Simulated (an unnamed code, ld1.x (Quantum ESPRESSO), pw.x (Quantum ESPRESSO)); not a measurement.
pw.x on bcc Zr: one setting changed

Potential: PAW, ld1.x (Quantum ESPRESSO) 7.5, PBE; core [Ar] 3d10, reference 4s2 4p6 4d2 5s2 5p0; waves: 4s (bound): rcut 1.80, rcutus 1.95 bohr; 5s (bound): rcut 1.80, rcutus 1.95 bohr; 4p (bound): rcut 1.80, rcutus 2.15 bohr; 5p (bound, empty): rcut 1.80, rcutus 2.15 bohr; 4d (bound): rcut 2.15, rcutus 3.00 bohr; 4d channel at 0.1 Ry: rcut 2.15, rcutus 3.00 bohr; local part: all-electron potential smoothed inside 2.40 bohr (lloc = -2); core correction: Bessel-smoothed model core, default radius (core density twice the valence density); augmentation: BESSEL, radius 1.75 bohr.

The reference run (k-mesh 13³, cutoffs 40/320 Ry, Fermi–Dirac 0.01 Ry, mixing_beta 0.4, conv_thr 1e-9, no spin) gives 0.66 GPa at 23.074 Å³/atom, where all-electron LAPW gives -0.34 GPa. This run, with its own iteration cap, changes conv_thr to 1e-18, a wrong or extreme entry chosen on purpose.

```
&control
  calculation='scf', prefix='x', pseudo_dir='./', outdir='./tmp', tstress=.true., disk_io='none'
/
&system
  ibrav=0, nat=1, ntyp=1, ecutwfc=40, ecutrho=320, nbnd=14,
  occupations='smearing', smearing='fd', degauss=0.01
/
&electrons
  conv_thr=1e-18, mixing_beta=0.4, electron_maxstep=70
/
ATOMIC_SPECIES
Zr 1.0 Zr.UPF
CELL_PARAMETERS angstrom
  -1.79344322 1.79344322 1.79344322
  1.79344322 -1.79344322 1.79344322
  1.79344322 1.79344322 -1.79344322
ATOMIC_POSITIONS crystal
Zr 0.0000 0.0000 0.0000
K_POINTS automatic
13 13 13 0 0 0
```

```bash
pw.x < Zr.scf.in > Zr.scf.out
```

Q: How does the run end?

A: It converges in 28 iterations; the free energy moves by +0.0 meV/atom and the pressure by +0.00 GPa. The result is that of the reference run.

```
Message from routine setup:
     using ibrav=0 with symmetry is DISCOURAGED, use correct ibrav instead
     lattice parameter (alat)  =       5.8701  a.u.
     unit-cell volume          =     155.7111 (a.u.)^3
     number of electrons       =        12.00
     number of Kohn-Sham states=           14
     kinetic-energy cutoff     =      40.0000  Ry
     charge density cutoff     =     320.0000  Ry
     scf convergence threshold =      1.0E-18
     Exchange-correlation= SLA  PW   PBX  PBC
     number of k points=    84  Fermi-Dirac smearing, width (Ry)=  0.0100
     iteration #  1     ecut=    40.00 Ry     beta= 0.40
     total energy              =    -307.20549154 Ry
     estimated scf accuracy    <       0.01700897 Ry
     iteration #  2     ecut=    40.00 Ry     beta= 0.40
     total energy              =    -307.20747728 Ry
     estimated scf accuracy    <       0.00182580 Ry
     iteration #  3     ecut=    40.00 Ry     beta= 0.40
     total energy              =    -307.20843352 Ry
     estimated scf accuracy    <       0.00040666 Ry
     iteration #  4     ecut=    40.00 Ry     beta= 0.40
     total energy              =    -307.20849697 Ry
     estimated scf accuracy    <       0.00002951 Ry
     iteration #  5     ecut=    40.00 Ry     beta= 0.40
     total energy              =    -307.20850780 Ry
     estimated scf accuracy    <       0.00000108 Ry
     iteration #  6     ecut=    40.00 Ry     beta= 0.40
     total energy              =    -307.20850863 Ry
     estimated scf accuracy    <       0.00000037 Ry
     [... 16 iterations left out ...]
     iteration # 23     ecut=    40.00 Ry     beta= 0.40
     total energy              =    -307.20850866 Ry
     estimated scf accuracy    <          5.8E-16 Ry
     iteration # 24     ecut=    40.00 Ry     beta= 0.40
     total energy              =    -307.20850866 Ry
     estimated scf accuracy    <          1.4E-16 Ry
     iteration # 25     ecut=    40.00 Ry     beta= 0.40
     total energy              =    -307.20850866 Ry
     estimated scf accuracy    <          1.7E-17 Ry
     iteration # 26     ecut=    40.00 Ry     beta= 0.40
     total energy              =    -307.20850866 Ry
     estimated scf accuracy    <          3.4E-17 Ry
     iteration # 27     ecut=    40.00 Ry     beta= 0.40
     total energy              =    -307.20850866 Ry
     estimated scf accuracy    <          2.7E-18 Ry
     iteration # 28     ecut=    40.00 Ry     beta= 0.40
     the Fermi energy is    13.4397 ev
!    total energy              =    -307.20850866 Ry
     estimated scf accuracy    <          1.1E-19 Ry
     smearing contrib. (-TS)   =      -0.00843436 Ry
     The total energy is F=E-TS. E is the sum of the following terms:
     one-electron contribution =     -15.02113794 Ry
     hartree contribution      =      16.46276150 Ry
     xc contribution           =     -66.57883164 Ry
     ewald contribution        =     -77.31360309 Ry
     one-center paw contrib.   =    -164.74926313 Ry
     convergence has been achieved in  28 iterations
          total   stress  (Ry/bohr**3)                   (kbar)     P=        6.62
     Message from routine punch:
     Nothing written, as per user request (disk_io='none')
```

The run took about 40 s on one core of a shared host (Neoverse-V1, 32 threads, 247 GiB, load 18).
